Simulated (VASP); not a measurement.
## CsBr: relaxation of cell and atoms with PBE

The system is CsBr.

```xyz
2
Lattice="0.0000 3.6858 3.6858 3.6858 0.0000 3.6858 3.6858 3.6858 0.0000" Properties=species:S:1:pos:R:3 pbc="T T T"
Cs    0.0000    0.0000    0.0000
Br    3.6858    3.6858    3.6858
```

The cell was built by a generator and needn't be a form met in nature.

```json
{
  "Program": "VASP 6.6.1",
  "Task": "relaxation of cell and atoms",
  "Functional": "PBE",
  "Potentials or basis": "VASP PAW PBE potentials, release 64 (Cs_sv, Br)",
  "Cutoff": "600 eV",
  "k mesh": "6 × 6 × 6",
  "Occupations": "fermi-dirac, width 0.02 eV",
  "Spin": "no spin polarisation",
  "Dipole correction": "no",
  "Further INCAR settings": "ALGO = Fast; EDIFF = 1e-06; IBRION = 2; EDIFFG = -0.005; NSW = 80; ISIF = 3"
}
```

```
Relaxed volume                         : 50.53 Å³/atom
Relaxed cell                           : a = 5.228 Å, b = 5.228 Å, c = 5.228 Å, α = 60.00°, β = 60.00°, γ = 60.00°
Space group after relaxing (to 0.05 Å) : Fm-3m (No. 225)
Energy gained by relaxing              : 0.2 meV/atom
Ionic steps                            : 4
Pressure after relaxing                : 0.0 GPa
Band gap on the k mesh                 : 4.26 eV, direct
```

Step by step:
```csv
step,energy change (eV),largest force (eV/Å),pressure (GPa),volume (Å³)
1,0.0000,0.0000,0.11,100.15
2,-0.0003,0.0000,0.03,100.66
3,-0.0003,0.0000,0.03,100.79
4,-0.0003,0.0000,0.00,101.07
```

Final structure:
```xyz
2
Lattice="0.0000 3.6971 3.6971 3.6971 0.0000 3.6971 3.6971 3.6971 0.0000" Properties=species:S:1:pos:R:3 pbc="T T T"
Cs    0.0000    3.6971    3.6971
Br    3.6971    3.6971    3.6971
```

Levels at points of the mesh, in eV from the valence-band top:
```tsv
k point	band 5	band 6	band 7	band 8	band 9	band 10	band 11	band 12
(0.00, 0.00, 0.00)	-6.21	0.00	0.00	0.00	4.26	6.45	6.45	6.45
(0.50, 0.00, 0.00)	-6.22	-0.66	-0.32	-0.32	6.62	6.81	8.06	8.06
(0.50, 0.50, 0.00)	-6.31	-0.14	-0.04	-0.04	5.11	6.55	8.06	8.47
```

Wall time 33 s on 1 thread of Intel(R) Xeon(R) 6975P-C (Granite Rapids) (shared host), peak memory 0.27 GiB.

Caveat: spin-orbit coupling is left out, which moves the levels of the heavy elements.
